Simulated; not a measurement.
Method: DFT PBE, scalar-relativistic, plane waves, PAW. All cells share a 420 eV cutoff and Γ-centred k meshes spaced about 0.3 Å⁻¹ or finer (0.25 for metals, 2π included). No spin polarisation in the final relaxations.

All energies are static (0 K, no zero-point motion). All come from trial cells, and lower structures may exist.

Question: Which of these relaxed structures of As₃Se₂ is the lowest in energy?
A.

```xyz
5
Lattice="3.6649 0.0000 0.0000 -1.8325 3.1739 0.0000 0.0000 0.0000 10.5862" Properties=species:S:1:pos:R:3 pbc="T T T"
As    0.0000    0.0000    5.2931
As    1.8325    1.0580    9.9021
As    0.0000    2.1159    0.6841
Se    1.8325    1.0580    3.7063
Se    0.0000    2.1159    6.8799
```

B.

```xyz
5
Lattice="1.8632 1.0757 9.5507 -1.8632 1.0757 9.5507 0.0000 -2.1514 9.5507" Properties=species:S:1:pos:R:3 pbc="T T T"
As    0.0000    0.0000   17.4465
As    0.0000    0.0000   11.2055
As    0.0000    0.0000    0.0000
Se    0.0000    0.0000    6.3294
Se    0.0000    0.0000   22.3227
```

C.

```xyz
5
Lattice="1.8656 1.0771 9.4755 -1.8656 1.0771 9.4755 0.0000 -2.1542 9.4755" Properties=species:S:1:pos:R:3 pbc="T T T"
As    0.0000    0.0000    5.4095
As    0.0000    0.0000   23.0169
As    0.0000    0.0000    0.0000
Se    0.0000    0.0000   17.3521
Se    0.0000    0.0000   11.0742
```

D.

```xyz
10
Lattice="5.6536 -1.7765 0.0000 5.6536 1.7765 0.0000 -2.3088 0.0000 18.4199" Properties=species:S:1:pos:R:3 pbc="T T T"
As    4.6947    0.0000   16.1917
As    6.6870    0.0000   17.7078
As    4.3037    0.0000    2.2282
As    2.3115    0.0000    0.7121
As    9.1024    0.0000    8.5599
As   -0.1040    0.0000    9.8600
Se   -0.1732    0.0000   14.7104
Se    9.1716    0.0000    3.7095
Se    4.2298    0.0000    7.0655
Se    4.7686    0.0000   11.3543
```

Answer: D. It has space group C2/m (No. 12); the next, C, with space group R-3m (No. 166), lies 30 meV/atom higher. Counting Se atoms around As (those within 1.25 times the shortest such distance or 1.15 times the sum of covalent radii; a plus sign parts nearer from farther groups; the shortest distance is added where it is long for a bond; a slash parts the counts of unlike sites), the lowest has As 2/2+1 from 3.7 Å and the next has As 3 from 3.3 Å/6. The lowest holds As–As chains (shortest 2.47 Å); the next holds As–As nets (shortest 2.54 Å).

For metals, differences of a few meV/atom aren't resolved. Weakly bound directions are ill-defined at this level, which has no dispersion term (C2/m, P-3m1, R-3m at 23.0 Å³/atom), and this can change margins and order among such cells. In R-3m at 22.8 Å³/atom, P-3m1, R-3m at 23.0 Å³/atom an odd number of electrons in the primitive cell allows no gap without spin; a larger cell or a magnetic state could open one. A magnetic state wasn't ruled out in cells without spin, among them R-3m at 22.8 Å³/atom, P-3m1, R-3m at 23.0 Å³/atom. Cells relaxed within their symmetry can be saddle points. Some types were kept out of the candidates beforehand, so the set may lack a known form.

Cost: 8 of the runs behind this (PBE cell relaxation; inputs of 5 to 10 atoms) took 85 s to 16 min of wall time each (median 4.8 min), on 1 to 4 threads of AMD EPYC (Zen 3). Launch command of the longest: `dft run input.yaml --threads 1 --pin off --max-ram 2560MiB --backend cpu --events-out ev --progress --plain --runs-dir out`. The hosts were shared, so the times are rough. The program was a development build.
